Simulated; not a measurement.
**Na started on a Ge site in chalcopyrite ZnGeAs2, 64 atoms, charge 0**

All numbers come from an electronic-structure code (PAW, plane waves, no spin–orbit coupling) at the single k point (¼, ¼, ¼) without its symmetry partners. The atoms were relaxed with PBEsol in a fixed cell; other functionals are single points on those atoms unless said otherwise. The valence top and gap of the host come from the perfect supercell at Γ, which can miss a band edge that doesn't fold there, PBEsol gap 0.14 eV, r²SCAN gap 0.63 eV.

Relaxed structure:

```yaml
crystal:
  lattice:
    - [11.30935, -0.00115, -0.00026]
    - [-0.00115, 11.30935, -0.00026]
    - [-0.00026, -0.00026, 11.18436]
  atoms:
    - { symbol: Zn, position: [0.99916, 0.00313, 0.00071] }
    - { symbol: Zn, position: [0.00369, 0.50545, 0.98947] }
    - { symbol: Zn, position: [0.50312, 0.99112, 0.00339] }
    - { symbol: Zn, position: [0.50182, 0.50126, 0.00249] }
    - { symbol: Zn, position: [0.00380, 0.25404, 0.25341] }
    - { symbol: Zn, position: [0.00062, 0.75039, 0.25011] }
    - { symbol: Zn, position: [0.50275, 0.24872, 0.24156] }
    - { symbol: Zn, position: [0.50087, 0.74897, 0.25568] }
    - { symbol: Zn, position: [0.25007, 0.00125, 0.75120] }
    - { symbol: Zn, position: [0.24636, 0.52242, 0.76080] }
    - { symbol: Zn, position: [0.74647, 0.00360, 0.74560] }
    - { symbol: Zn, position: [0.73826, 0.51458, 0.73943] }
    - { symbol: Zn, position: [0.24486, 0.24825, 0.50338] }
    - { symbol: Zn, position: [0.25719, 0.75174, 0.49637] }
    - { symbol: Zn, position: [0.75411, 0.25544, 0.50123] }
    - { symbol: Zn, position: [0.73811, 0.73804, 0.51026] }
    - { symbol: Ge, position: [0.99778, 0.99519, 0.49985] }
    - { symbol: Ge, position: [0.00362, 0.50313, 0.50019] }
    - { symbol: Ge, position: [0.50165, 0.00306, 0.50144] }
    - { symbol: Ge, position: [0.25205, 0.00567, 0.25389] }
    - { symbol: Ge, position: [0.25424, 0.51382, 0.25342] }
    - { symbol: Ge, position: [0.75199, 0.00279, 0.25234] }
    - { symbol: Ge, position: [0.76302, 0.50542, 0.24109] }
    - { symbol: Ge, position: [0.25481, 0.25046, 0.00513] }
    - { symbol: Ge, position: [0.24965, 0.75598, 0.00321] }
    - { symbol: Ge, position: [0.75222, 0.25381, 0.99780] }
    - { symbol: Ge, position: [0.75285, 0.75356, 0.99757] }
    - { symbol: Ge, position: [0.99787, 0.25127, 0.74675] }
    - { symbol: Ge, position: [0.99653, 0.75604, 0.74872] }
    - { symbol: Ge, position: [0.49379, 0.24980, 0.76201] }
    - { symbol: Ge, position: [0.50796, 0.74858, 0.74412] }
    - { symbol: Na, position: [0.48010, 0.42616, 0.49109] }
    - { symbol: As, position: [0.12395, 0.12675, 0.12690] }
    - { symbol: As, position: [0.12192, 0.62624, 0.12087] }
    - { symbol: As, position: [0.62750, 0.12131, 0.11930] }
    - { symbol: As, position: [0.62784, 0.62881, 0.12416] }
    - { symbol: As, position: [0.12100, 0.12085, 0.62464] }
    - { symbol: As, position: [0.12525, 0.63360, 0.62443] }
    - { symbol: As, position: [0.62167, 0.13472, 0.62517] }
    - { symbol: As, position: [0.59738, 0.61138, 0.60882] }
    - { symbol: As, position: [0.37549, 0.38050, 0.12846] }
    - { symbol: As, position: [0.37583, 0.87625, 0.13225] }
    - { symbol: As, position: [0.88768, 0.37503, 0.11683] }
    - { symbol: As, position: [0.87690, 0.87714, 0.12638] }
    - { symbol: As, position: [0.37853, 0.13187, 0.37773] }
    - { symbol: As, position: [0.38408, 0.62341, 0.38251] }
    - { symbol: As, position: [0.87823, 0.12760, 0.37711] }
    - { symbol: As, position: [0.87606, 0.62943, 0.37860] }
    - { symbol: As, position: [0.12979, 0.37994, 0.37485] }
    - { symbol: As, position: [0.12717, 0.87435, 0.37356] }
    - { symbol: As, position: [0.65396, 0.35778, 0.34337] }
    - { symbol: As, position: [0.62713, 0.87579, 0.37759] }
    - { symbol: As, position: [0.33471, 0.35459, 0.66688] }
    - { symbol: As, position: [0.37611, 0.87767, 0.62634] }
    - { symbol: As, position: [0.87411, 0.38290, 0.62644] }
    - { symbol: As, position: [0.86687, 0.87333, 0.62077] }
    - { symbol: As, position: [0.12841, 0.37002, 0.87299] }
    - { symbol: As, position: [0.12342, 0.87886, 0.87544] }
    - { symbol: As, position: [0.62619, 0.38018, 0.87413] }
    - { symbol: As, position: [0.62633, 0.87657, 0.87280] }
    - { symbol: As, position: [0.37482, 0.11567, 0.88506] }
    - { symbol: As, position: [0.38034, 0.63429, 0.88132] }
    - { symbol: As, position: [0.87355, 0.12480, 0.87221] }
    - { symbol: As, position: [0.87272, 0.62496, 0.86924] }
```

Chemical potentials μ are those of reference phases of the elements at zero temperature by the same functional (the usual solids, diamond for C, grey Sn, and the molecules H2, N2, O2, F2, Cl2, Br2 and S8).

```tsv
functional	E(defect) − E(host) − Σ nμ + q·E_VBM (eV)	monopole (eV)	alignment (eV)	formation energy at E_F = VBM (eV)	moment (μB)	wall time, shared host
PBEsol	1.89	0.00	0.00	1.89	1.0	33 s on NVIDIA GB300 (relaxation)
r²SCAN	2.12	0.00	0.00	2.12	1.0	18 s on NVIDIA GB300
```

r²SCAN one-electron levels near the gap (the ten most localised at most), from the host's valence top:

| level (eV) | spin | filling | atoms sharing it | element of the atom with most weight |
| --- | --- | --- | --- | --- |
| -0.15 | up | 1.00 | 24.7 | spread |
| 0.09 | down | 0.00 | 17.7 | As |
| 0.16 | up | 0.00 | 12.4 | As |
| 0.28 | down | 0.00 | 10.8 | As |

All elements are taken at their own reference at once; growth conditions shift these energies, within the limits that competing phases set.

One k point and a cell of this size can leave errors of several tenths of an eV in such numbers.
